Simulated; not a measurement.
The calculation used DFT PBE, scalar-relativistic, plane waves, PAW. Settings: cutoff 420 eV, Γ-centred meshes spaced at most about 0.3 Å⁻¹, and about 0.25 Å⁻¹ or finer for metals (2π included), Gaussian smearing. No spin polarisation.

These are static total energies at zero pressure.

Question: Order these relaxed structures of Si2BiTe5 by energy, lowest first, with the energy over the lowest of them.
A. Space group I4/m (No. 87), tetragonal, a = 9.261 Å, c = 6.357 Å. Si is surrounded by 4 Te at 2.61 Å and 2 Si at 3.18 Å; around Bi lie 6 Te at 3.18–3.24 Å; Te on a site of symmetry m is surrounded by 2 Si at 2.61 Å, 1 Bi at 3.24 Å and 1 Te at 3.75 Å; around Te on a site of symmetry 4/m lie 2 Bi at 3.18 Å and 4 Te at 3.75 Å.
B. Space group P3m1 (No. 156), trigonal, a = 3.998 Å, c = 17.200 Å. Around Si on its first site lie 6 Te at 2.78–2.80 Å; Si on its second site is surrounded by 6 Te at 2.74–2.87 Å; around Bi lie 3 Te at 3.02 Å and 3 Te at 3.34 Å; around Te on its first site lie 3 Si at 2.80 Å; 4 more sites not described.

Answer: B (0 meV/atom), A (94 meV/atom). Counting Te atoms around Bi and Si (those within 1.25 times the shortest such distance or 1.15 times the sum of covalent radii; a plus sign parts nearer from farther groups): B has Si 6, Bi 3+3; A has Si 4, Bi 6. Both come from invented guesses.

No dispersion correction is applied, so the spacing and binding between layers, chains or molecules are poorly described (P3m1), and this can change margins and order among such cells. These runs have no spin–orbit coupling, which can matter for Bi and Te. In P3m1, I4/m an odd number of electrons in the primitive cell allows no gap without spin; a larger cell or a magnetic state could open one. Cells relaxed within their symmetry can be saddle points. Some types were kept out of the candidates beforehand, so the set may lack a known form.
